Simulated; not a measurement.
# C(111) with OH on 50 % of the top atoms and H on the rest: bands and core levels

Aim: core-level components, unfolded bands and work function of C(111) with OH on 50 % of the top atoms and H on the rest.

Program: an electronic-structure code. Level of theory: DFT, PBE, plane-wave PAW, scalar-relativistic; PAW set soft_1, in the first sound run; inputs show where later runs differ. Results are calculated unless marked as measured.

### Step 1. The structure

The cell holds 34 atoms: 8 H, 2 O and 24 C. Cell: a = 5.044 Å, b = 5.044 Å, c = 21.514 Å, α = 90.0°, β = 90.0°, γ = 60.0°. It derives from C. How the cell was made: terminated face; group: OH; share of top atoms: 0.5; rest: H; oxygen in back bonds: 0; lower face: H. Regions: ad, 6 atoms (2 O and 4 H); L1, 4 atoms (4 C); L2, 4 atoms (4 C); L3, 4 atoms (4 C); mid, 4 atoms (4 C); rest, 12 atoms (8 C and 4 H). Vacuum lies along c.

### Step 2. Relaxing the atoms

Levels and vacuum steps follow bond lengths, so the atoms are relaxed first. 12 atoms are held to stand for the bulk. A dipole correction cancels the field between unlike faces.

Input file input.yaml:

```yaml
crystal:
  lattice:
    - [5.044499777, 0.0, 0.0]
    - [2.5222498885, 4.3686649563, 0.0]
    - [0.0, 0.0, 21.5136689229]
  atoms:
    - { symbol: H, position: [0.174447426, 0.0, 0.674625466] }
    - { symbol: H, position: [0.674447426, 0.0, 0.674625466] }
    - { symbol: O, position: [0.0, 0.0, 0.656032636] }
    - { symbol: O, position: [0.5, 0.0, 0.656032636] }
    - { symbol: H, position: [0.0, 0.5, 0.639763909] }
    - { symbol: H, position: [0.5, 0.5, 0.639763909] }
    - { symbol: C, position: [0.0, 0.0, 0.592352191] }
    - { symbol: C, position: [0.5, 0.0, 0.592352191] }
    - { symbol: C, position: [0.0, 0.5, 0.592352191] }
    - { symbol: C, position: [0.5, 0.5, 0.592352191] }
    - { symbol: C, position: [0.833333333, 0.333333333, 0.568420796] }
    - { symbol: C, position: [0.333333333, 0.333333333, 0.568420796] }
    - { symbol: C, position: [0.833333333, 0.833333333, 0.568420796] }
    - { symbol: C, position: [0.333333333, 0.833333333, 0.568420796] }
    - { symbol: C, position: [0.833333333, 0.333333333, 0.496626612] }
    - { symbol: C, position: [0.333333333, 0.333333333, 0.496626612] }
    - { symbol: C, position: [0.833333333, 0.833333333, 0.496626612] }
    - { symbol: C, position: [0.333333333, 0.833333333, 0.496626612] }
    - { symbol: C, position: [0.166666667, 0.166666667, 0.472695217] }
    - { symbol: C, position: [0.666666667, 0.166666667, 0.472695217] }
    - { symbol: C, position: [0.166666667, 0.666666667, 0.472695217] }
    - { symbol: C, position: [0.666666667, 0.666666667, 0.472695217] }
    - { symbol: C, position: [0.166666667, 0.166666667, 0.400901033] }
    - { symbol: C, position: [0.666666667, 0.166666667, 0.400901033] }
    - { symbol: C, position: [0.166666667, 0.666666667, 0.400901033] }
    - { symbol: C, position: [0.666666667, 0.666666667, 0.400901033] }
    - { symbol: C, position: [0.0, 0.0, 0.376969639] }
    - { symbol: C, position: [0.5, 0.0, 0.376969639] }
    - { symbol: C, position: [0.0, 0.5, 0.376969639] }
    - { symbol: C, position: [0.5, 0.5, 0.376969639] }
    - { symbol: H, position: [0.0, 0.0, 0.325374534] }
    - { symbol: H, position: [0.5, 0.0, 0.325374534] }
    - { symbol: H, position: [0.0, 0.5, 0.325374534] }
    - { symbol: H, position: [0.5, 0.5, 0.325374534] }
kpoints:
  mp_grid: { grid: [6, 6, 1] }
scf:
  occupations: { method: fermi_dirac, width: 0.02 }
  n_extra_bands: 24
hamiltonian:
  xc: pbe
  pseudopotentials: { kind: paw, paw: { folder: soft_1 } }
output:
  forces: true
  write_potential: true
  volumetric_format: []
efield:
  axis: 3
  dipole_correction: true
relax:
  f_tol: 0.03
  max_steps: 70
  constraints: [{ sites: [22, 23, 24, 25, 26, 27, 28, 29, 30, 31, 32, 33] }]
```

On the command line:

```console
> dft run input.yaml --threads 4 --pin off --max-ram 11264MiB --backend cpu --events-out ev --progress --plain --runs-dir out
```

Numbers of over 12 decimals in the logs are rounded to 6 here.

Output:

```text
scf.n_extra_bands = 24 over 58 filled bands (N_el = 116.0): the run solves 82 bands
Engine: dft, x86_64-unknown-linux-gnu
Pseudopotentials: kind: paw
Pseudopotential: H, paw, valence charge 1, recommended cutoff 420 eV (normal), soft_1/H.paw
Pseudopotential: O, paw, valence charge 6, recommended cutoff 420 eV (normal), soft_1/O.paw
Pseudopotential: C, paw, valence charge 4, recommended cutoff 420 eV (normal), soft_1/C.paw
Functional definition: PBE
  parameter kappa = 0.804
  parameter beta = 0.066725
  exchange = pbe_x(kappa = kappa, mu = beta*pi^2/3)
  correlation = pbe_c(beta = beta)
Crystal: 34 atoms, lattice volume = 474.112 Å³
Basis set: ecut = 420 eV, 9317 PW (Γ), exchange–correlation on 72×72×288 points (8 copies of the dense FFT grid, shifted against one another)
Bands: 82, of which v1, the nominal top of the filled ones, is band 58 counted from 1 (57 counted from 0)
Symmetry: 2 space group operations
Space group: P1 (ITA 1), of the structure as read, at distance tolerance 7.8e-5 Å
k-points: 20 of 36 (time reversal used)
Non-local potential: H, projectors of the file, l = 0: 2, l = 1: 1
Non-local potential: O, projectors of the file, l = 0: 2, l = 1: 2, l = 2: 1
Non-local potential: C, projectors of the file, l = 0: 2, l = 1: 2, l = 2: 1
PAW form: soft (Blöchl's): semilocal exchange-correlation on the pseudo side does not see the compensation charge
PAW one-centre angular grid: H, 110 points (default); XC on 64 Gauss nodes
PAW one-centre angular grid: O, 110 points (default); XC on 64 Gauss nodes
PAW one-centre angular grid: C, 110 points (default); XC on 64 Gauss nodes
Initial density: superposition of atomic densities (neutral atoms: chi_scale 0, normalization atom)
Initial wavefunctions: pseudopotential atomic-orbital guess
Functional: x = pbe(κ = 0.804, μ = 0.219515), c = pbe(β = 0.066725)
SCF iter   1: F=—  HF=-7293.874240 eV  |F-HF|=—  |Δ(HF+E_count)|=         —  Δρ=9.36e-2  dr2=3.54e1  ethr=3.10e-3  p=-0.000 e·Å  D=-1.21e-7 V/Å  ΔV_dip=0.00 eV  dr2_dipole=4.18e-2  V_vac-E_F(+/−)=7.02/7.02 eV  ⟨swp⟩=9.4  Hψ=10509  notcnv=0  defer=148
efield: sawtooth ramp at fractional position 0.9500 (placed from the atoms, in the widest stretch of the axis that holds none; the zero of the levels goes with the place), width 0.1000; the density the first Hamiltonian is built on has a dipole p = -0.000 e·Å; the dipole correction subtracts the counter field D = -1.21e-7 V/Å, which shifts the + side's vacuum level by +0.00 eV against the − side's; the planar-averaged density in the ramp window peaks in size at 4.7e-6 e/Å³
preconditioner: auto → Resta (q_TF=auto, 2.158 Å⁻¹)  ε∞=2.2  [insulator: Δε(μ)=5.871 eV  Ē_g=16.876 eV  σ=0.020 eV  W_gap=1.00  n_scr=80 (ndim 8)  ℏωp=18.4 eV  f_vac=0.547  D(μ)=0.00/eV (n_scr^D=0)  ε∞_Penn≈2.2  vacuum switching on, ρ_ref=2.1e-2 e/Å³]
SCF iter   2: F=—  HF=-7283.439468 eV  |F-HF|=—  |Δ(HF+E_count)|=    1.04e1  Δρ=4.28e-2  dr2=6.13e0  ethr=3.10e-3  p=-0.128 e·Å  D=-4.89e-2 V/Å  ΔV_dip=1.05 eV  dr2_dipole=1.50e-2  V_vac-E_F(+/−)=4.53/3.48 eV  ⟨swp⟩=7.0  Hψ=4145  notcnv=0  defer=374
SCF iter   3: F=—  HF=-7281.805208 eV  |F-HF|=—  |Δ(HF+E_count)|=    1.63e0  Δρ=1.23e-2  dr2=5.84e-1  ethr=3.10e-3  p=0.011 e·Å  D=4.13e-3 V/Å  ΔV_dip=-0.09 eV  dr2_dipole=3.42e-2  V_vac-E_F(+/−)=2.41/2.50 eV  ⟨swp⟩=10.4  Hψ=5350  notcnv=0  defer=365
SCF iter   4: F=—  HF=-7281.698986 eV  |F-HF|=—  |Δ(HF+E_count)|=   1.06e-1  Δρ=3.43e-3  dr2=3.42e-2  ethr=5.03e-4  p=-0.088 e·Å  D=-3.36e-2 V/Å  ΔV_dip=0.72 eV  dr2_dipole=4.10e-3  V_vac-E_F(+/−)=2.85/2.12 eV  ⟨swp⟩=8.3  Hψ=3716  notcnv=0  defer=382
SCF iter   5: F=—  HF=-7281.704092 eV  |F-HF|=—  |Δ(HF+E_count)|=   5.11e-3  Δρ=1.08e-3  dr2=3.94e-3  ethr=2.95e-5  p=-0.049 e·Å  D=-1.88e-2 V/Å  ΔV_dip=0.40 eV  dr2_dipole=4.85e-4  V_vac-E_F(+/−)=2.61/2.21 eV  ⟨swp⟩=8.2  Hψ=3136  notcnv=0  defer=372
SCF iter   6: F=—  HF=-7281.705826 eV  |F-HF|=—  |Δ(HF+E_count)|=   1.73e-3  Δρ=3.38e-4  dr2=4.18e-4  ethr=3.40e-6  p=-0.061 e·Å  D=-2.33e-2 V/Å  ΔV_dip=0.50 eV  dr2_dipole=7.93e-5  V_vac-E_F(+/−)=2.69/2.19 eV  ⟨swp⟩=5.4  Hψ=3060  notcnv=0  defer=370
SCF iter   7: F=—  HF=-7281.706112 eV  |F-HF|=—  |Δ(HF+E_count)|=   2.86e-4  Δρ=1.09e-4  dr2=4.90e-5  ethr=3.60e-7  p=-0.056 e·Å  D=-2.13e-2 V/Å  ΔV_dip=0.46 eV  dr2_dipole=4.77e-6  V_vac-E_F(+/−)=2.66/2.20 eV  ⟨swp⟩=2.1  Hψ=2776  notcnv=0  defer=370
SCF iter   8: F=-7281.706145 eV  HF=-7281.706143 eV  |F-HF|=2.18e-6  |Δ(HF+E_count)|=   3.03e-5  Δρ=3.10e-5  dr2=2.63e-6  ethr=1.94e-8  p=-0.057 e·Å  D=-2.16e-2 V/Å  ΔV_dip=0.46 eV  dr2_dipole=4.78e-8  V_vac-E_F(+/−)=2.66/2.20 eV  ⟨swp⟩=12.0  Hψ=15693  notcnv=0
SCF 1 converged in 8 iterations: F = -7281.706145 eV  dr2 = 2.63e-6
  greatest PAW one-centre occupation: 0.861 electrons in one spin orbital (limit 2), on the O atom at site 3 (counted from 0), in its partial waves of l = 0
relax step   1: F+E_penalty+E_count = -7281.70614476 eV  Δ(F+E_penalty+E_count) = +0.000e0 eV  max|allowed force component| = 3.508e0 eV/Å  Δτ_max = 0.0000 Å  (8 SCF iters, dr2 threshold 2.25e-5 eV, accepted)
Initial density: handed on by an earlier stage of this run
Initial wavefunctions: those handed on with the density
iter 1 solved again at ethr=9.54e-5 eV; its pass at ethr=3.10e-3 eV (dr2=1.11e-1 eV) is discarded
SCF iter   1: F=—  HF=-7282.110128 eV  |F-HF|=—  |Δ(HF+E_count)|=         —  Δρ=6.92e-3  dr2=1.10e-1  ethr=9.54e-5  p=-0.057 e·Å  D=-2.16e-2 V/Å  ΔV_dip=0.46 eV  dr2_dipole=9.22e-4  V_vac-E_F(+/−)=2.66/2.19 eV  ⟨swp⟩=4.5  Hψ=6759  notcnv=0  defer=372
efield: sawtooth ramp at fractional position 0.9500 (handed on by an earlier solve), width 0.1000; the density the first Hamiltonian is built on has a dipole p = -0.057 e·Å; the dipole correction subtracts the counter field D = -2.16e-2 V/Å, which shifts the + side's vacuum level by +0.46 eV against the − side's; the planar-averaged density in the ramp window peaks in size at 7.3e-6 e/Å³
preconditioner: auto → Resta (q_TF=auto, 2.158 Å⁻¹)  ε∞=2.4  [insulator: Δε(μ)=2.806 eV  Ē_g=15.752 eV  σ=0.020 eV  W_gap=1.00  n_scr=80 (ndim 8)  ℏωp=18.4 eV  f_vac=0.569  D(μ)=0.00/eV (n_scr^D=0)  ε∞_Penn≈2.4  vacuum switching on, ρ_ref=1.8e-2 e/Å³]
SCF iter   2: F=—  HF=-7282.080947 eV  |F-HF|=—  |Δ(HF+E_count)|=   2.92e-2  Δρ=2.92e-3  dr2=1.60e-2  ethr=9.51e-5  p=-0.073 e·Å  D=-2.77e-2 V/Å  ΔV_dip=0.60 eV  dr2_dipole=2.46e-4  V_vac-E_F(+/−)=2.80/2.20 eV  ⟨swp⟩=5.3  Hψ=2693  notcnv=0  defer=369
[...]
SCF iter   3: F=—  HF=-7282.183266 eV  |F-HF|=—  |Δ(HF+E_count)|=   6.47e-6  Δρ=5.42e-5  dr2=5.21e-6  ethr=8.99e-8  p=-0.125 e·Å  D=-4.77e-2 V/Å  ΔV_dip=1.03 eV  dr2_dipole=9.37e-8  V_vac-E_F(+/−)=3.24/2.21 eV  ⟨swp⟩=2.1  Hψ=2473  notcnv=0  defer=361
SCF iter   4: F=—  HF=-7282.183347 eV  |F-HF|=—  |Δ(HF+E_count)|=   8.11e-5  Δρ=1.42e-5  dr2=4.05e-7  ethr=4.49e-9  p=-0.125 e·Å  D=-4.77e-2 V/Å  ΔV_dip=1.03 eV  dr2_dipole=1.80e-8  V_vac-E_F(+/−)=3.24/2.22 eV  ⟨swp⟩=2.0  Hψ=2439  notcnv=0  defer=361
SCF iter   5: F=-7282.183347 eV  HF=-7282.183347 eV  |F-HF|=1.65e-8  |Δ(HF+E_count)|=   1.07e-7  Δρ=2.87e-6  dr2=3.60e-8  ethr=8.62e-11  p=-0.125 e·Å  D=-4.77e-2 V/Å  ΔV_dip=1.03 eV  dr2_dipole=2.72e-9  V_vac-E_F(+/−)=3.24/2.21 eV  ⟨swp⟩=10.5  Hψ=11911  notcnv=0
SCF 5 converged in 5 iterations: F = -7282.183347 eV  dr2 = 3.60e-8
relax step   5: F+E_penalty+E_count = -7282.18334678 eV  Δ(F+E_penalty+E_count) = -6.061e-4 eV  max|allowed force component| = 1.779e-2 eV/Å  Δτ_max = 0.0063 Å  (5 SCF iters, accepted)
NSCF: frozen V_eff on 20 k-points
the search or the solves at the SCF's close seem to have found levels that the self-consistency loop had missed (the run counts 4). By its estimate they hold under 1e-12 electrons; where the run keeps them, the occupations were computed again with them
WARN: The output density's exchange-correlation potential varies sharply where the density is thin. Do not read a vacuum level from v_tot or v_xc, or from such a field of the output density. On a cell that repeats whose density bears no net charge and no dipole along the vacuum's axis use v_es (v_loc + v_h of the components); under efield.dipole_correction with no amplitude use v_es + v_field, which holds any externa [...]
SCF converged after 5 iterations
Free energy (F): -7282.183347 eV
Harris-Foulkes:  -7282.183347 eV  (|F-HF|=1.65e-8)
Internal energy: -7282.183347 eV  (E = F + TS)
E sigma→0 (E₀):  -7282.183347 eV
Fermi energy:    2.801496 eV
Dipole field:    D = -0.047650 V/Å  (p = -0.124848 e·Å, saw-weighted, corrected)
Work function:   Φ+ = 3.2407 eV   Φ− = 2.2156 eV
Levels:          The Fermi level and band energies are counted from a zero that moves with the ramp; work functions are not
--- Per-component energies (eV) ---
  E_band       = -830.993591
  E_kinetic    = 2600.486385
  E_local      = -86259.935857  (includes V_loc(G=0)·N_el)
  E_nonlocal   = 661.382727
  E_hartree    = 42065.355097
  E_xc         = -1357.083332
  E_vxc        = -1685.326674  (∫ρ·V_xc dr)
  E_paw        = -2730.470416  (= ΣΔE_a)
  E_vpaw       = -278.716497  (= ΣTr[D̂ρ^β])
  E_aug_tail   = -0.006089  (compensation charges beyond the density's cutoff)
  E_efield     = 0.002975  (sawtooth field / dipole correction)
  E_vefield    = 0.397111  (∫n·V_field dr)
  E_ewald      = 37738.085166
  E_smearing   = -0.000000  (= −TS)
  E_closure    = -0.000000  (closes the sum)
  Σ components = -7282.183347   (vs F -7282.183347, Δ=0.00e0)
--- Forces (eV/Å), atoms counted from 1 ---
  atom   1  H     -0.00869710    -0.00038986     0.00151186
  atom   2  H     -0.00869710    -0.00038986     0.00151186
  atom   3  O      0.01470610    -0.00441592     0.00804689
  atom   4  O      0.01470610    -0.00441592     0.00804689
  atom   5  H     -0.00045987     0.00079719    -0.01017329
  atom   6  H     -0.00045987     0.00079719    -0.01017329
  atom   7  C     -0.00542735     0.00422396     0.01778936
  atom   8  C     -0.00542735     0.00422396     0.01778936
  atom   9  C     -0.00077298    -0.01012665    -0.00642816
  atom  10  C     -0.00077298    -0.01012665    -0.00642816
  atom  11  C      0.00119653    -0.00360176    -0.00226696
  atom  12  C      0.00119653    -0.00360176    -0.00226696
  atom  13  C      0.00160639     0.01228228    -0.01674002
  atom  14  C      0.00160639     0.01228228    -0.01674002
  atom  15  C      0.00168480     0.01098169    -0.00768772
  atom  16  C      0.00168480     0.01098169    -0.00768772
  atom  17  C     -0.00246717    -0.00834621     0.00870137
  atom  18  C     -0.00246717    -0.00834621     0.00870137
  atom  19  C      0.00026954    -0.00185781     0.00814396
  atom  20  C      0.00026954    -0.00185781     0.00814396
  atom  21  C      0.00049565     0.00287640    -0.00388087
  atom  22  C      0.00049565     0.00287640    -0.00388087
  atom  23  C     -0.00011435    -0.01937972    -0.92106663
  atom  24  C     -0.00011435    -0.01937972    -0.92106663
  atom  25  C     -0.00202007     0.01619282    -0.84822925
  atom  26  C     -0.00202007     0.01619282    -0.84822925
  atom  27  C     -0.00004217     0.00145604     0.76175775
  atom  28  C     -0.00004217     0.00145604     0.76175775
  atom  29  C      0.00022864    -0.00086028     0.78707044
  atom  30  C      0.00022864    -0.00086028     0.78707044
  atom  31  H     -0.00001691    -0.00124300     0.11064901
  atom  32  H     -0.00001691    -0.00124300     0.11064901
  atom  33  H     -0.00015700     0.00138365     0.11273108
  atom  34  H     -0.00015700     0.00138365     0.11273108
  max |Σ_I F_I| component: 1.42e-4 eV/Å
--- Band table (eV; the first three rows and the last of 20) ---
  k-point 0: bands = [... 54 lower, 0.3701, 0.3962, 1.3613, 1.3772, 4.2184, 5.1912, 5.7178, 6.7362, ... 20 higher]
  k-point 1: bands = [... 54 lower, -0.2013, 0.1116, 0.6764, 1.1242, 4.3832, 5.3692, 5.9136, 6.6374, ... 20 higher]
  k-point 2: bands = [... 54 lower, -0.5726, -0.4910, -0.1949, 0.5003, 4.8664, 5.8182, 6.4349, 6.5581, ... 20 higher]
  k-point 19: bands = [... 54 lower, -0.6293, -0.6293, -0.1767, -0.1767, 5.6232, 5.6232, 6.7983, 6.7983, ... 20 higher]
--- Relaxed structure (5 steps of the walk, 5 accepted, 0 SCFs on fresh bases) ---
  F+E_penalty+E_count = -7282.18334678 eV   max|allowed force component| = 1.779e-2 eV/Å
  atoms:
    - { symbol: H, position: [0.169414, 0.00998008, 0.674910] }
    - { symbol: H, position: [0.669414, 0.00998008, 0.674910] }
    - { symbol: O, position: [-0.00851892, -0.00444159, 0.659465] }
    - { symbol: O, position: [0.491481, -0.00444159, 0.659465] }
    - { symbol: H, position: [0.00154185, 0.498268, 0.642652] }
    - { symbol: H, position: [0.501542, 0.498268, 0.642652] }
    - { symbol: C, position: [1.725712881810336e-5, -0.000354005, 0.592439] }
    - { symbol: C, position: [0.500017, -0.000354005, 0.592439] }
    - { symbol: C, position: [0.000647927, 0.498693, 0.591649] }
    - { symbol: C, position: [0.500648, 0.498693, 0.591649] }
    - { symbol: C, position: [0.833172, 0.333638, 0.568625] }
    - { symbol: C, position: [0.333172, 0.333638, 0.568625] }
    - { symbol: C, position: [0.833981, 0.831888, 0.569002] }
    - { symbol: C, position: [0.333981, 0.831888, 0.569002] }
    - { symbol: C, position: [0.833720, 0.332533, 0.496661] }
    - { symbol: C, position: [0.333720, 0.332533, 0.496661] }
    - { symbol: C, position: [0.832942, 0.833975, 0.496768] }
    - { symbol: C, position: [0.332942, 0.833975, 0.496768] }
    - { symbol: C, position: [0.166648, 0.166666, 0.472669] }
    - { symbol: C, position: [0.666648, 0.166666, 0.472669] }
    - { symbol: C, position: [0.166672, 0.666578, 0.472868] }
    - { symbol: C, position: [0.666672, 0.666578, 0.472868] }
    - { symbol: C, position: [0.166667, 0.166667, 0.400901033] }
    - { symbol: C, position: [0.666667, 0.166667, 0.400901033] }
    - { symbol: C, position: [0.166666667, 0.666667, 0.400901033] }
    - { symbol: C, position: [0.666667, 0.666667, 0.400901033] }
    - { symbol: C, position: [0.0, 0.0, 0.376969639] }
    - { symbol: C, position: [0.5, 0.0, 0.376969639] }
    - { symbol: C, position: [-5.551115123125783e-17, 0.500000, 0.376969639] }
    - { symbol: C, position: [0.500000, 0.500000, 0.376969639] }
    - { symbol: H, position: [0.0, 0.0, 0.325374534] }
    - { symbol: H, position: [0.5, 0.0, 0.325374534] }
    - { symbol: H, position: [-5.551115123125783e-17, 0.500000, 0.325374534] }
    - { symbol: H, position: [0.500000, 0.500000, 0.325374534] }
```

The job ended after 62 s (4 threads of Intel Xeon 6975P-C (Granite Rapids), shared host; peak memory 1.4 GiB).

Relaxation path:

```tsv
step	energy less that of the first step (eV)	largest force component (eV/Å)
1	0.0000	3.5081
2	-0.3724	1.1865
3	-0.4683	0.3612
4	-0.4766	0.0887
5	-0.4772	0.0178
```

The run keeps the 2 symmetry operations that it works with, so distortions that break them were not tested.

The atoms that moved most (Å):

```tsv
atom	dx	dy	dz	length
O3	-0.054	-0.019	0.074	0.094
O4	-0.054	-0.019	0.074	0.094
H6	0.003	-0.008	0.062	0.063
H5	0.003	-0.008	0.062	0.063
H1	0.000	0.044	0.006	0.044
H2	0.000	0.044	0.006	0.044
C9	0.000	-0.006	-0.015	0.016
C10	0.000	-0.006	-0.015	0.016
```

This step gave:

| Item | Value |
| --- | --- |
| free energy | -7282.1833 eV |
| Fermi energy | 2.801 eV |
| symmetry operations | 2 |
| gap on the k-mesh | 2.841 eV |
| ionisation potential, upper face | 4.665 eV |
| upper vacuum level less the lowest empty level (Kohn–Sham affinity) | 1.824 eV |
| ionisation potential, lower face | 3.639 eV |

The relaxation ends 14 meV an atom lower, with a largest force component of 0.018 eV/Å on the free atoms.

(Continued in part 2 of 4.)

[Logs are printed without paths, hosts, clocks, repeated set-up lines and the standing remarks that a program may print on its own settings, such as how far it seeks lower states.]

[Hosts, paths, dates, database ids (printed as entryN), source tags and the programs' standing remarks are cut or masked in the printed files.]

[Maps of the electrostatic potential energy from the program leave out the sawtooth potential of an applied field or a dipole correction, so their vacuum need not be flat; work functions include it.]
